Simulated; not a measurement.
**Co started on a Si site in β-Si3N4, 42 atoms, charge −2**

These are results of DFT, PBEsol, PAW, plane waves, not measurements.

Command:

```sh
dft run in.yaml --threads 7 --pin off --max-ram 13300MiB --runs-dir r --events-out ev --progress --plain
```

The input less its lattice and atoms (starting moments on atoms near the defect: 1 μB in all):

```yaml
crystal:
  symmetry: { detect: false }
kpoints:
  mp_grid: { grid: [1, 1, 1], shift: [0.25, 0.25, 0.25] }
hamiltonian:
  xc: pbesol
total_charge: -2
magnetization:
  spin_polarized: true
scf:
  occupations: { method: fermi_dirac, width: 0.01 }
relax:
  f_tol: 0.03
  max_steps: 80
  escape_saddle: false
  adjacent_minimum: "off"
output:
  forces: true
  eigenvalues: true
  populations: true
  charged_corrections: { epsilon: 8 }
```

Start:

```xyz
42
Lattice="7.6247 0.0000 0.0000 -3.8124 6.6032 0.0000 0.0000 0.0000 8.7313" Properties=species:S:1:pos:R:3 pbc="T T T"
Si   -1.5828    5.0383    0.7272
Si   -1.6143    5.0530    3.6503
Si   -1.5928    5.0664    6.5370
Si    0.2305    2.6674    0.7302
Si    0.2462    2.6574    6.5764
Si    1.3713    5.4292    0.7404
Si    1.3934    5.4560    3.6388
Si    1.3765    5.4437    6.5612
Si    5.3714    1.5161    2.1557
Si    5.3933    1.4950    5.0681
Si    5.3851    1.5516    8.0109
Si    3.6039    3.9266    2.1470
Si    3.5768    3.9187    5.1225
Si    3.5959    3.9009    8.0161
Si    2.4614    1.1516    2.1700
Si    2.4233    1.1684    5.0958
Si    2.4626    1.1186    8.0372
Co    0.2110    2.6791    3.6478
N    -0.0110    4.4007    0.7080
N    -0.0017    4.3757    3.6379
N     0.0346    4.3868    6.5871
N     3.8006    2.2234    2.2035
N     3.8541    2.2130    5.1131
N     3.8107    2.2161    8.0131
N     2.4093    0.1902    0.7132
N     2.4124    0.1874    3.6582
N     2.4194    0.2046    6.5610
N     6.2592    2.0047    0.7117
N     6.2661    1.9837    3.6520
N     6.2551    1.9882    6.5443
N     2.8061    4.3996    0.7099
N     2.7725    4.4112    3.6386
N     2.7981    4.4322    6.5252
N     1.4307    6.4133    2.1898
N     1.3839    6.4300    5.1140
N     1.4307    6.3609    8.0077
N    -2.4332    4.6032    2.2132
N    -2.4319    4.6327    5.0952
N    -2.4533    4.5852    8.0192
N     1.0507    2.1770    2.1738
N     1.0396    2.1799    5.0914
N     1.0303    2.1659    8.0013
```

Steps:

```tsv
step	energy less the first (eV)	largest force component (eV/Å)
start	0.000	6.139
1	-1.672	3.595
2	-2.640	0.464
3	-2.655	0.408
4	-2.683	0.034
5	-2.683	0.016
```

A structure on the way, about -2.64 eV from the start:

```xyz
42
Lattice="7.6247 0.0000 0.0000 -3.8124 6.6032 0.0000 0.0000 0.0000 8.7313" Properties=species:S:1:pos:R:3 pbc="T T T"
Si   -1.5770    5.0267    0.7376
Si   -1.5963    5.1050    3.6448
Si   -1.5810    5.0292    6.5380
Si    0.2271    2.6338    0.7323
Si    0.2219    2.6346    6.5511
Si    1.3698    5.4340    0.7261
Si    1.3831    5.4976    3.6442
Si    1.3677    5.4355    6.5560
Si    5.4273    1.5486    2.2074
Si    5.4185    1.5505    5.0806
Si    5.4066    1.5399    8.0065
Si    3.5771    3.8958    2.1908
Si    3.5701    3.8925    5.0946
Si    3.5935    3.9002    8.0094
Si    2.4236    1.1521    2.1644
Si    2.4197    1.1452    5.1181
Si    2.4240    1.1105    8.0097
Co    0.2655    2.7345    3.6385
N     0.0127    4.3654    0.7012
N    -0.0128    4.5890    3.6352
N     0.0111    4.3673    6.5782
N     3.8177    2.1833    2.1529
N     3.8086    2.1835    5.1318
N     3.7925    2.1837    8.0158
N     2.5050    0.1406    0.7182
N     2.3377    0.2443    3.6383
N     2.4936    0.1405    6.5703
N     6.2203    2.0166    0.7175
N     6.1626    1.9622    3.6432
N     6.2196    2.0146    6.5719
N     2.7867    4.4189    0.7200
N     2.7856    4.4411    3.6387
N     2.7799    4.4118    6.5701
N     1.4657    6.4116    2.1370
N     1.4779    6.4119    5.1431
N     1.4248    6.3964    8.0109
N    -2.4674    4.6355    2.1772
N    -2.4739    4.6409    5.1035
N    -2.4453    4.6101    8.0074
N     1.1073    2.1347    2.0267
N     1.0888    2.1169    5.2499
N     1.0057    2.1165    8.0061
```

End:

```xyz
42
Lattice="7.6247 0.0000 0.0000 -3.8124 6.6032 0.0000 0.0000 0.0000 8.7313" Properties=species:S:1:pos:R:3 pbc="T T T"
Si   -1.5838    5.0323    0.7367
Si   -1.5986    5.1021    3.6423
Si   -1.5833    5.0323    6.5476
Si    0.2280    2.6366    0.7309
Si    0.2282    2.6369    6.5525
Si    1.3644    5.4395    0.7292
Si    1.3740    5.4908    3.6419
Si    1.3649    5.4396    6.5547
Si    5.4236    1.5424    2.2026
Si    5.4235    1.5423    5.0803
Si    5.4010    1.5365    8.0071
Si    3.5778    3.9015    2.1869
Si    3.5782    3.9018    5.0959
Si    3.5860    3.9077    8.0071
Si    2.4344    1.1488    2.1646
Si    2.4344    1.1490    5.1188
Si    2.4260    1.1185    8.0078
Co    0.2827    2.7280    3.6416
N     0.0072    4.3650    0.7083
N    -0.0198    4.5715    3.6427
N     0.0079    4.3652    6.5771
N     3.8186    2.1974    2.1592
N     3.8187    2.1977    5.1229
N     3.7945    2.1913    8.0074
N     2.4822    0.1465    0.7155
N     2.3732    0.2365    3.6419
N     2.4815    0.1468    6.5684
N     6.2288    2.0019    0.7182
N     6.1722    1.9417    3.6416
N     6.2285    2.0026    6.5647
N     2.7847    4.4306    0.7216
N     2.7840    4.4413    3.6417
N     2.7851    4.4306    6.5617
N     1.4428    6.4073    2.1508
N     1.4425    6.4075    5.1331
N     1.4138    6.3969    8.0075
N    -2.4645    4.6337    2.1834
N    -2.4643    4.6342    5.1006
N    -2.4463    4.6031    8.0075
N     1.1026    2.1261    2.0338
N     1.1036    2.1277    5.2496
N     1.0067    2.1139    8.0073
```

The run converged.

Time: 25 s of wall time on 7 threads of a Neoverse-V2 processor, on a host shared with other runs; peak host memory 1.2 GiB.

Task: How much energy did the relaxation gain, and which atom moved most?

Result: 2.68 eV in 5 steps, from a start with small random displacements; atom 20 (N) moved 0.20 Å, the median atom 0.04 Å (drift of the whole cell removed).

The moment started at 1 μB and ended at 3.0 μB; no other spin state is shown. The one k point has no symmetry partners, which can distort the end along one axis.
